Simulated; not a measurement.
## SrMgAuC6N6: start and end of a relaxation

Recipe of this trial structure of SrMgAuC6N6: cyanide-bridged rock-salt net of two metals, 1 guest cations a cell (F-43m, No. 216). The dimensions are guesses.

POSCAR.start

```
Sr Mg C Au N
1.0
     0.00000    5.16200    5.16200
     5.16200    0.00000    5.16200
     5.16200    5.16200    0.00000
Sr Mg C Au N
1 1 6 1 6
Direct
  0.75000 0.75000 0.75000
  0.50000 0.50000 0.50000
  0.81432 0.18568 0.18568
  0.18568 0.18568 0.81432
  0.81432 0.18568 0.81432
  0.18568 0.81432 0.81432
  0.81432 0.81432 0.18568
  0.18568 0.81432 0.18568
  0.00000 0.00000 0.00000
  0.70099 0.29901 0.29901
  0.29901 0.29901 0.70099
  0.70099 0.29901 0.70099
  0.29901 0.70099 0.70099
  0.70099 0.70099 0.29901
  0.29901 0.70099 0.29901
```

Method: DFT PBE, scalar-relativistic, plane waves, PAW. Cutoff 420 eV, Gaussian smearing, Γ-centred meshes. Cell and atoms relax first on a coarse mesh and then on a finer one. In between, the cell is made exact in the group found at 0.06 Å. In metals the finer mesh still leaves noise of several meV/atom or more. The steps can't lower the symmetry of their start. Collinear spin is switched on along the way, since trial moments persisted in a coarse test.

POSCAR.end

```
Sr Mg C Au N
1.0
     0.00000    5.59859    5.59859
     5.59859    0.00000    5.59859
     5.59859    5.59859    0.00000
Sr Mg C Au N
1 1 6 1 6
Cartesian
  8.3979 8.3979 8.3979
  5.5986 5.5986 5.5986
  2.2988 5.5986 5.5986
  5.5986 5.5986 8.8983
  5.5986 2.2988 5.5986
  8.8983 5.5986 5.5986
  5.5986 5.5986 2.2988
  5.5986 8.8983 5.5986
  0.0000 0.0000 0.0000
  3.4681 5.5986 5.5986
  5.5986 5.5986 7.7291
  5.5986 3.4681 5.5986
  7.7291 5.5986 5.5986
  5.5986 5.5986 3.4681
  5.5986 7.7291 5.5986
```

The symmetry stays F-43m (No. 216). The volume per atom grows by 27.6 %, from 18.3 to 23.4 Å³. The shortest distance stays 1.17 Å (C–N). The energy falls by about 0.38 eV/atom (the start's value is from the coarse mesh). The end is written in a standard setting, so origin, axes and order of atoms can differ from the start's.

For SrMgAuC6N6, the volume per atom is 23.40 Å³, the density is 2.20 g/cm³ and the energy over the elements is +0.37 eV/atom. The gap on the 6×6×6 mesh of the 15-atom cell is 0 eV (a metal). The net moment per atom is 0.07 μB and the moment by site is Au 0.5 μB.

The zero of energy is the elements' standard structures at the same level (N₂ as a molecule); no fitted shifts are applied. It can't be a ground state, since the elements alone are lower.

The last run used collinear spin and Gaussian smearing of 0.10 eV. These runs have no spin–orbit coupling, which can matter for Au. The reference form of C is held partly by dispersion forces, which this level lacks. Another magnetic order may lie lower. Symmetry constrained the relaxation, so the result can be a saddle point. In all, the 3 runs took 9.9 min on 1 thread of Intel(R) Xeon(R) Platinum 8259CL CPU @ 2.50GHz (Skylake/Cascade Lake) (shared host). Site moments count only spheres around the atoms; the net moment includes the space between them.
